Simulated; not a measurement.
Input

```yaml
crystal:
  lattice:
    - [4.0186902025, 0.0, 0.0]
    - [0.0, 4.0186902025, 0.0]
    - [0.0, 0.0, 4.0186902025]
  atoms:
    - { symbol: Be, position: [0.0, 0.0, 0.0] }
    - { symbol: Be, position: [0.5, 0.5, 0.5] }
    - { symbol: Be, position: [0.25, 0.0, 0.5] }
    - { symbol: Be, position: [0.75, 0.0, 0.5] }
    - { symbol: Be, position: [0.5, 0.25, 0.0] }
    - { symbol: Be, position: [0.5, 0.75, 0.0] }
    - { symbol: Be, position: [0.0, 0.5, 0.25] }
    - { symbol: Be, position: [0.0, 0.5, 0.75] }
hamiltonian:
  xc: revpbe
  pseudopotentials:
    kind: paw
    paw:
      Be: "pseudopotentials/Be.paw"
basis:
  ecutwfc: 420
  fft_grid_basis: typed
kpoints:
  mp_grid: { grid: [6, 6, 6], shift: [0, 0, 0] }
magnetization:
  spin_polarized: false
scf:
  occupations: { method: fermi_dirac, width: 0.1 }
relax:
  max_steps: 60
  f_tol: 0.01
  cell: {}
```

and its output:

```
Engine: dft, aarch64-unknown-linux-gnu
Pseudopotentials: kind: paw
Pseudopotential: Be, paw, valence charge 2, recommended cutoff 420 eV (normal) 
Functional definition: revPBE
  parameter kappa = 1.245
  parameter beta = 0.06672455060314922
  exchange = pbe_x(kappa = kappa, mu = beta*pi^2/3)
  correlation = pbe_c(beta = beta)
Crystal: 8 atoms, lattice volume = 64.901 Å³
Basis set: ecut = 420 eV, 1309 PW (Γ), exchange–correlation on 54×54×54 points (8 copies of the dense FFT grid, shifted against one another)
Bands: 16, of which v1, the nominal top of the filled ones, is band 8 counted from 1 (7 counted from 0)
Symmetry: 48 space group operations
Space group: Pm-3n (ITA 223), of the structure as read, at distance tolerance 4.0e-5 Å
k-points: 20 of 216
Non-local potential: Be, projectors of the file, l = 0: 2, l = 1: 2, l = 2: 1
PAW form: soft (Blöchl's): semilocal exchange-correlation on the pseudo side does not see the compensation charge
PAW frozen core: Be, regenerated for the run's functional, and the local potential with it (the file was generated under x = pbe(κ = 0.804, μ = 0.2195149727645171), c = pbe(β = 0.06672455060314922))
PAW one-centre angular grid: Be, 110 points (default); XC on 64 Gauss nodes
Initial density: superposition of atomic densities (neutral atoms: chi_scale 0, normalization atom), corrected by the library's trained network
Initial wavefunctions: pseudopotential atomic-orbital guess
Functional: x = revpbe(κ = 1.245, μ = 0.2195149727645171), c = pbe(β = 0.06672455060314922)
SCF iter   1: F=—  HF=-746.701551 eV  |F-HF|=—  |Δ(HF+E_count)|=         —  Δρ=5.61e-3  dr2=3.23e-2  ethr=1.77e-3  ⟨swp⟩=5.7  Hψ=1839  notcnv=0  defer=7
SCF iter   2: F=—  HF=-746.693656 eV  |F-HF|=—  |Δ(HF+E_count)|=   7.89e-3  Δρ=3.13e-3  dr2=1.00e-2  ethr=2.02e-4  ⟨swp⟩=1.0  Hψ=480  notcnv=0  defer=9
SCF iter   3: F=—  HF=-746.689939 eV  |F-HF|=—  |Δ(HF+E_count)|=   3.72e-3  Δρ=1.17e-4  dr2=7.72e-6  ethr=6.27e-5  ⟨swp⟩=2.6  Hψ=461  notcnv=0  defer=9
SCF iter   4: F=—  HF=-746.689923 eV  |F-HF|=—  |Δ(HF+E_count)|=   1.56e-5  Δρ=1.58e-5  dr2=2.32e-7  ethr=4.83e-8  ⟨swp⟩=2.5  Hψ=467  notcnv=0  defer=9
iter 5 did not close the SCF: its close was put off for the readings that it lacked (scf_convergence_deferred on its scf_iter line)
SCF iter   5: F=-746.689923 eV  HF=-746.689923 eV  |F-HF|=3.58e-10  |Δ(HF+E_count)|=   8.66e-8  Δρ=8.47e-7  dr2=6.26e-10  ethr=1.45e-9  ⟨swp⟩=2.6  Hψ=461  notcnv=0  defer=9
SCF iter   6: F=-746.689923 eV  HF=-746.689923 eV  |F-HF|=2.27e-13  |Δ(HF+E_count)|=  2.31e-10  Δρ=2.29e-8  dr2=3.19e-13  ethr=3.91e-12  ⟨swp⟩=1.0  Hψ=868  notcnv=0
SCF 1 converged in 6 iterations: F = -746.689923 eV  dr2 = 3.19e-13
...
SCF iter   3: F=—  HF=-746.697556 eV  |F-HF|=—  |Δ(HF+E_count)|=   4.88e-8  Δρ=3.52e-6  dr2=1.10e-9  ethr=5.53e-11  ⟨swp⟩=2.0  Hψ=483  notcnv=0
SCF iter   4: F=-746.697556 eV  HF=-746.697556 eV  |F-HF|=6.82e-13  |Δ(HF+E_count)|=   6.41e-9  Δρ=8.58e-8  dr2=3.30e-12  ethr=1.00e-12  ⟨swp⟩=2.1  Hψ=1049  notcnv=0
SCF 4 converged in 4 iterations: F = -746.697556 eV  dr2 = 3.30e-12
relax step   4: F+E_penalty+E_count = -746.69755610 eV  Δ(F+E_penalty+E_count) = -4.103e-4 eV  max|allowed force component| = 8.045e-17 eV/Å  Δτ_max = 0.0000 Å  P = +0.022 GPa  Ω = 66.071 Å³  stress off target by 2.19e-2 GPa  SCF on the basis re-selected at this cell (its energy is not comparable with the rows above)  (4 SCF iters)
basis re-selected at this cell: Δ(F+E_penalty+E_count) = -4.103e-4 eV, ΔP = +0.005 GPa vs the last step (what re-selecting the basis moved, of the pressure what is left beyond the Pulay correction that the steps carried, after the strain that the cell walked since its last selection, with what the two solves' SCF thresholds leave and, on support functions, any second-order correction that the steps lacked; it is no measure of the basis error at this ecutwfc). The dense FFT grid was sized anew with the basis: this SCF ran on 30×30×30 points, the steps before it on 27×27×27, so part of this shift can come from that change (see relax.cell in the input reference). This SCF's stress stands 2.19e-2 GPa from its target on what of the cell is left free (relax.cell.stress_tol is 5.00e-2 GPa) and its largest allowed force component is 8.04e-17 eV/Å (relax.f_tol is 1.00e-2 eV/Å): within both
SCF converged after 4 iterations
Free energy (F): -746.697556 eV
Harris-Foulkes:  -746.697556 eV  (|F-HF|=6.82e-13)
Internal energy: -746.645838 eV  (E = F + TS)
E sigma→0 (E₀):  -746.671697 eV
Entropy (-TS):   -0.051718 eV (-6.465 meV/atom)
Fermi energy:    7.632551 eV
--- Per-component energies (eV) ---
  E_band       = 46.166702
  E_kinetic    = 164.087279
  E_local      = 21.631386  (includes V_loc(G=0)·N_el)
  E_nonlocal   = 34.305501
  E_hartree    = 0.391048
  E_xc         = -156.943599
  E_vxc        = -164.348424  (∫ρ·V_xc dr)
  E_paw        = -481.609507  (= ΣΔE_a)
  E_vpaw       = -10.291130  (= ΣTr[D̂ρ^β])
  E_aug_tail   = -0.000006  (compensation charges beyond the density's cutoff)
  E_ewald      = -328.460559
  E_core_change = -0.047381  (= ΣΔE_core)
  E_smearing   = -0.051718  (= −TS)
  E_closure    = 0.000000  (closes the sum)
  Σ components = -746.697556   (vs F -746.697556, Δ=0.00e0)
--- Forces (eV/Å), atoms counted from 1 ---
  atom   1  Be     0.00000000     0.00000000     0.00000000
  atom   2  Be    -0.00000000    -0.00000000     0.00000000
  atom   3  Be     0.00000000    -0.00000000     0.00000000
  atom   4  Be    -0.00000000     0.00000000    -0.00000000
  atom   5  Be     0.00000000    -0.00000000    -0.00000000
  atom   6  Be    -0.00000000     0.00000000     0.00000000
  atom   7  Be     0.00000000     0.00000000    -0.00000000
  atom   8  Be    -0.00000000    -0.00000000     0.00000000
  max |Σ_I F_I| component: 2.26e-17 eV/Å
--- Stress (GPa, compression-positive) ---
        0.021932      -0.000000      -0.000000
       -0.000000       0.021932      -0.000000
       -0.000000      -0.000000       0.021932
  P = ⅓ Tr σ = 0.0219 GPa (0.219 kbar)
--- Relaxed structure (3 steps of the walk, 3 accepted, 1 SCFs on fresh bases) ---
  F+E_penalty+E_count = -746.69755610 eV   max|allowed force component| = 8.045e-17 eV/Å   (the final SCF, on the basis selected at the relaxed cell)
  cell:  # Å, volume = 66.0714 Å³
    - [4.042697534720772, -9.62964972193618e-35, -1.2839532962581572e-34]
    - [-9.62964972193618e-35, 4.042697534720772, 1.6049416203226965e-35]
    - [-1.2839532962581572e-34, 1.6049416203226965e-35, 4.042697534720772]
  atoms:
    - { symbol: Be, position: [-2.932868529381197e-35, -9.235415794647174e-36, -3.619284568172541e-36] }
    - { symbol: Be, position: [0.5, 0.5, 0.5] }
    - { symbol: Be, position: [0.25, 1.4452177689461393e-34, 0.5] }
    - { symbol: Be, position: [0.75, -4.917234896068902e-35, 0.5] }
    - { symbol: Be, position: [0.5, 0.25, -5.6161312264746374e-36] }
    - { symbol: Be, position: [0.5, 0.75, -5.6161312264746374e-36] }
    - { symbol: Be, position: [3.7565677759308107e-35, 0.5, 0.25] }
    - { symbol: Be, position: [2.1590904492891368e-35, 0.5, 0.75] }
```

Command:

```sh
dft run input.yaml --threads 4 --pin off --max-ram 8192MiB --backend cpu --events-out ev --progress --plain --runs-dir out
```

On 4 threads of Arm Neoverse V2 (shared host) this took about 1.1 s of wall time and 3.4 s of CPU time, with 0.33 GiB at the peak.
